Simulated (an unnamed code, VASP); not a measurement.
Sn2Ge: VASP beside the unnamed code

```
Sn Ge
1.0
     0.00000    3.14297    3.14297
     3.14297    0.00000    3.14297
     3.14297    3.14297    0.00000
Sn Ge
2 1
Direct
  0.75000 0.75000 0.75000
  0.25000 0.25000 0.25000
  0.00000 0.00000 0.00000
```

The cell comes from a database or a generator and needn't be the stable form of this composition.

Alike in both runs: task relaxation of cell and atoms; functional LDA; k mesh 6 × 6 × 6; occupations gaussian, width 0.1 eV; no spin polarisation.

|  | VASP | unnamed code |
| --- | --- | --- |
| version | VASP 6.6.1 | unnamed code |
| potentials or method | VASP PAW LDA potentials, release 64 (Sn_d, Ge_d) | scalar-relativistic, plane waves, PAW |
| plane-wave cutoff (eV) | 600 | 420 |
| valence electrons in the cell | 42 | 42 |

|  | VASP | unnamed code | unnamed code less VASP |
| --- | --- | --- | --- |
| gap on the k mesh at the Fermi level, each at its own relaxed structure (eV) | none | none | - |
| relaxed volume (Å³/atom) | 26.32 | 26.11 | -0.210 |
| relaxed cell length with the largest relative difference (Å) | 4.815 | 4.802 | -0.0128 |
| energy change over the relaxation (meV/atom) | -314 | -310 | +4.1 |

A gap of «none» marks a metal or a gap that the smearing closes.

Caveats: the volume moved by over 15 % (VASP).

Cost of the runs:

|  | VASP | unnamed code |
| --- | --- | --- |
| wall time | not given | 6 s |
| run on | 1 core | 2 threads |
| processor | Intel Xeon Platinum 8375C (Ice Lake) | Arm Neoverse V1 |
| launch command | `mpirun -np 1 vasp_std > vasp.out` | `dft run input.yaml --threads 2 --pin off --max-ram 7168MiB --backend cpu --events-out ev --progress --plain --runs-dir out` |

Each time is that of a single run on a host shared with other jobs, which can slow it. The unnamed code's time covers its whole relaxation, of 5 steps. The unnamed code was a development build.
